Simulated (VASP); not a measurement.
## VASP 6.6.1 run: MgF₂

INCAR

```
EDIFFG = -5E-3
ENCUT = 600
NELM = 59
LASPH = .TRUE.
ISIF = 3
NBANDS = 15
IBRION = 2
NSW = 40
EDIFF = 1E-7
ALGO = Normal
GGA = PE
LWAVE = .FALSE.
PREC = Accurate
SIGMA = 0.02
LCHARG = .FALSE.
ISMEAR = -1
LREAL = .FALSE.
```

KPOINTS

```
KPOINTS created by Atomic Simulation Environment
0
Gamma
7 7 7
0 0 0
```

POSCAR

```
Mg F
 1.0000000000000000
     0.0000000000000000    2.2245811400000002    2.2245811400000002
     2.2245811400000002    0.0000000000000000    2.2245811400000002
     2.2245811400000002    2.2245811400000002    0.0000000000000000
 Mg  F
   1   2
Cartesian
  0.0000000000000000  0.0000000000000000  0.0000000000000000
  1.1122905700000001  1.1122905700000001  1.1122905700000001
  3.3368717100000005  3.3368717100000005  3.3368717100000005
```

The recommended PBE PAW datasets give the neutral cell 16 valence electrons.

Command

```
mpirun -np 1 vasp_std
```

Question: How does this run end, and what does it give?

Answer: It converged. Results: relaxed cell vector lengths 3.516, 3.516, 3.516 Å; relaxed cell volume 30.73 Å³.

OSZICAR

```
N       E                     dE             d eps       ncg     rms          rms(c)
DAV:   1     0.735638249590E+02    0.73564E+02   -0.10245E+04   640   0.116E+03
DAV:   2    -0.131580520756E+02   -0.86722E+02   -0.83797E+02   817   0.265E+02
DAV:   3    -0.152218300320E+02   -0.20638E+01   -0.20581E+01   684   0.367E+01
DAV:   4    -0.152279465139E+02   -0.61165E-02   -0.61163E-02   775   0.230E+00
DAV:   5    -0.152279677425E+02   -0.21229E-04   -0.21229E-04   719   0.130E-01    0.777E+00
DAV:   6    -0.137057309810E+02    0.15222E+01   -0.29499E+00   691   0.178E+01    0.200E+00
DAV:   7    -0.136875620079E+02    0.18169E-01   -0.13847E-01   691   0.360E+00    0.133E+00
DAV:   8    -0.136968447304E+02   -0.92827E-02   -0.18089E-02   649   0.174E+00    0.234E-01
DAV:   9    -0.136963844784E+02    0.46025E-03   -0.73118E-04   761   0.296E-01    0.815E-02
DAV:  10    -0.136966148426E+02   -0.23036E-03   -0.51876E-04   677   0.195E-01    0.361E-02
...
DAV:   6    -0.152549804525E+02    0.58212E-06   -0.14851E-07   618   0.336E-03    0.630E-04
DAV:   7    -0.152549804687E+02   -0.16234E-07   -0.14034E-08   377   0.116E-03
   4 F= -.15254980E+02 E0= -.15254980E+02  d E =-.155838E+01
       N       E                     dE             d eps       ncg     rms          rms(c)
DAV:   1    -0.152550727921E+02   -0.92340E-04   -0.12412E-03   642   0.355E-01    0.756E-02
DAV:   2    -0.152549873289E+02    0.85463E-04   -0.22880E-04   670   0.145E-01    0.993E-03
DAV:   3    -0.152549859842E+02    0.13448E-05   -0.38121E-06   614   0.167E-02    0.464E-03
DAV:   4    -0.152549854967E+02    0.48754E-06   -0.39269E-07   733   0.682E-03    0.951E-04
DAV:   5    -0.152549855617E+02   -0.65024E-07   -0.22764E-08   300   0.128E-03
   5 F= -.15254986E+02 E0= -.15254986E+02  d E =-.509294E-05
```

Standard output (part)

```
POSCAR found type information on POSCAR MgF
 POSCAR found :  2 types and       3 ions
 LDA part: xc-table for (Slater+PW92), standard interpolation
 POSCAR, INCAR and KPOINTS ok, starting setup
 WAVECAR not read
 entering main loop
 curvature:   0.00 expect dE= 0.000E+00 dE for cont linesearch  0.000E+00
 search vector abs. value=  0.523E+01
 bond charge predicted
 trial-energy change:   -1.362637  1 .order   -1.873148   -5.232771    1.486475
 bond charge predicted
 curvature:  -0.31 expect dE=-0.843E-03 dE for cont linesearch -0.843E-03
 ZBRENT: interpolating
 opt :   0.7033  next Energy=   -15.255214 (dE=-0.156E+01)
 bond charge predicted
 curvature:  -0.52 expect dE=-0.651E-05 dE for cont linesearch -0.651E-05
 ZBRENT: accuracy reached
 search vector abs. value=  0.125E-04
 bond charge predicted
 reached required accuracy - stopping structural energy minimisation
```

```csv
ionic step,ΔE (meV/atom),volume (Å³),largest force (eV/Å),pressure (GPa),electronic steps
1,0.0,22.02,0.000,75.79,13
2,-454.2,35.04,0.000,-13.53,10
3,-519.1,30.42,0.000,1.25,9
4,-519.5,30.75,0.000,-0.08,7
5,-519.5,30.73,0.000,0.01,5
```

These settings aren't sound, so the numbers aren't properties of the crystal. The volume moved far on the plane waves of the start cell, so a restart from CONTCAR is due.

On sound settings the PBE relaxation ends at 30.91 Å³.

The VASP run behind this (3 atoms in its input) needed 38 s (wall time) on one MPI rank of Intel Xeon Platinum 8488C. The host was shared with other jobs, which can slow a run.
